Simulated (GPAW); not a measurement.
Crystal: Au.

```xyz
1
Lattice="2.7484 0.0000 0.0000 0.0000 2.7484 0.0000 0.0000 0.0000 2.7484" Properties=species:S:1:pos:R:3 pbc="T T T"
Au    1.3742    1.3742    1.3742
```

The cell was built by a generator and needn't be a form met in nature.

| Property | Result |
| --- | --- |
| Program | GPAW 26.7.0 |
| Task | relaxation of cell and atoms |
| Functional | PBEsol |
| Dispersion | D4 |
| Potentials or basis | PAW data sets generated in the run's folder for this functional |
| Cutoff | 600 eV |
| Basis | pw |
| k mesh | 10 × 10 × 10 |
| Occupations | fermi-dirac, width 0.05 eV |
| Spin | no spin polarisation |

At the start: pressure -6.8 GPa; volume 20.76 Å³/atom.

Where does the relaxation end?

Over 4 steps the energy falls by 27.0 meV/atom and the volume is 19.54 Å³/atom (-5.9 %); space group Pm-3m (No. 221, to 0.05 Å).

The path:
| step | energy change (eV) | largest force (eV/Å) | pressure (GPa) | volume (Å³) |
| --- | --- | --- | --- | --- |
| 1 | 0.0000 | 0.0000 | -6.79 | 20.76 |
| 2 | -0.0230 | 0.0000 | -2.84 | 19.99 |
| 3 | -0.0270 | 0.0000 | 0.30 | 19.49 |
| 4 | -0.0270 | 0.0000 | -0.02 | 19.54 |

Final structure:
```
CELL_PARAMETERS angstrom
2.69330 0.00000 0.00000
0.00000 2.69330 0.00000
0.00000 0.00000 2.69330
ATOMIC_POSITIONS crystal
Au 0.50000 0.50000 0.50000
```

Caveat: with this Au data set, volumes or pressures lay over 1.5 % or 2 GPa off other programs in two to four cells of ten; the real-space grid changes only in steps as the cell moves; pairwise dispersion overbinds metals, which lowers pressure and volume.

The PBEsol+D4 cell relaxation behind this took 32 s on one thread of Arm Neoverse V1. The host was shared, so the time is rough.
